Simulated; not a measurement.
Method: DFT PBE, scalar-relativistic, plane waves, PAW. All cells share a 420 eV cutoff and Γ-centred k meshes spaced about 0.3 Å⁻¹ or finer (0.25 for metals, 2π included). No spin polarisation.

Temperature and zero-point effects are left out.

Two forms of LuSc were relaxed alike.

A.

```yaml
crystal:
  lattice:
    - [5.30944, 0.00000, 0.00000]
    - [0.00000, 3.42236, 0.00000]
    - [0.00000, 0.00000, 5.90606]
  atoms:
    - { symbol: Lu, position: [0.75000, 0.00000, 0.32873] }
    - { symbol: Lu, position: [0.25000, 0.00000, 0.67127] }
    - { symbol: Sc, position: [0.25000, 0.50000, 0.16432] }
    - { symbol: Sc, position: [0.75000, 0.50000, 0.83568] }
```

B.

```yaml
crystal:
  lattice:
    - [3.41927, 0.00000, 0.00000]
    - [-1.70964, 2.96118, 0.00000]
    - [0.00000, 0.00000, 5.30401]
  atoms:
    - { symbol: Lu, position: [0.66667, 0.33333, 0.00000] }
    - { symbol: Sc, position: [0.00000, 0.00000, 0.50000] }
```

Question: Which is lower in energy, and by how much?

Answer: They are level within the accuracy (5 meV/atom apart, with A the lower in these runs). A has the AuCd (B19) type, space group Pmma (No. 51), 26.8 Å³/atom and no gap on its mesh; B has Lu and Sc ordered on hcp sites, space group P-6m2 (No. 187), 26.9 Å³/atom and no gap. Counting all near atoms (those within 1.25 times the shortest distance at each site), A and B both have Lu 12, Sc 12. Both come from trial cells of a structure search.

The k mesh leaves some 4 meV/atom of noise in the energy of each metallic cell. Trial moments fell under 0.15 μB along the way in Pmma and P-6m2; another start might hold them. With atoms moved at random, A and B came back.

Wall times, where recorded: PBE single point (2 runs, 2 to 4 atoms), 8.5 to 46 s each on one thread; PBE cell relaxation (2 runs, 2 to 4 atoms), 70 s to 2.7 min each on one thread; PBE phonon run, 4.7 min on 3 threads. They ran on Intel Xeon at 2.7 GHz. Launch command of the longest: `dft run input.yaml --threads 3 --pin off --max-ram 7680MiB --backend cpu --events-out ev --progress --plain --runs-dir out`. This isn't a like-for-like benchmark. The hosts were shared, and the program was a development build.
